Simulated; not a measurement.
The calculation used an electronic-structure code, DFT PBE, scalar-relativistic, plane waves, PAW. All cells share a 420 eV cutoff and Γ-centred k meshes spaced about 0.3 Å⁻¹ or finer (0.25 for metals, 2π included). No spin polarisation in the final relaxations.

Temperature and zero-point effects are left out. All come from trial cells, and lower structures may exist.

Task: These unrelaxed guesses for CdSn₅O are each relaxed within their symmetry. Order them by the energy at which they end, lowest first.
A.

```
Cd Sn O
1.0
    -3.76580    3.76580    2.84362
     3.76580   -3.76580    2.84362
     3.76580    3.76580   -2.84362
Cd Sn O
1 5 1
Direct
  0.25000 0.75000 0.50000
  0.69360 0.69360 0.38719
  0.30640 0.30640 0.61281
  0.30640 0.69360 0.00000
  0.69360 0.30640 0.00000
  0.75000 0.25000 0.50000
  0.00000 0.00000 0.00000
```

B.

```
Cd Sn O
1.0
     3.75000    0.00000    0.00000
     0.00000    3.75000    0.00000
     0.00000    0.00000   23.60000
Cd Sn O
2 10 2
Direct
  0.00000 0.50000 0.46200
  0.50000 0.00000 0.53800
  0.50000 0.00000 0.05100
  0.00000 0.50000 0.94900
  0.00000 0.50000 0.16100
  0.50000 0.00000 0.23600
  0.00000 0.50000 0.31200
  0.50000 0.00000 0.38700
  0.50000 0.00000 0.83900
  0.00000 0.50000 0.76400
  0.50000 0.00000 0.68800
  0.00000 0.50000 0.61300
  0.50000 0.50000 0.00000
  0.00000 0.00000 0.00000
```

C.

```
Cd Sn O
1.0
     3.40000    0.00000    0.00000
     0.00000    3.40000    0.00000
     0.00000    0.00000   28.50000
Cd Sn O
2 10 2
Cartesian
  1.7000 0.0000 1.1685
  0.0000 1.7000 27.3315
  1.7000 0.0000 20.1780
  0.0000 1.7000 17.8125
  1.7000 0.0000 15.4470
  1.7000 0.0000 24.9375
  0.0000 1.7000 3.5625
  0.0000 1.7000 22.5720
  1.7000 0.0000 5.9280
  0.0000 1.7000 8.3220
  1.7000 0.0000 10.6875
  0.0000 1.7000 13.0530
  1.7000 0.0000 27.3315
  0.0000 1.7000 1.1685
```

Result: B (ends in P4/nmm, 0 meV/atom), C (ends in P4/nmm, 71 meV/atom), A (ends in I-4m2, 144 meV/atom).

Cells relaxed within their symmetry can be saddle points. Some structure types and database cells were kept out of the candidates from the start, so a known form may be missing.

Cost: 6 of the runs behind this (PBE cell relaxation; inputs of 7 to 14 atoms) needed 2.9 to 21 min of wall time each (median 9.4 min), on one thread of Intel Xeon at 2.5 GHz (Skylake/Cascade Lake). Launch command: `dft run input.yaml --threads 1 --pin off --max-ram 2560MiB --backend cpu --events-out ev --progress --plain --runs-dir out`. The hosts were shared with other jobs. The program was a development build.
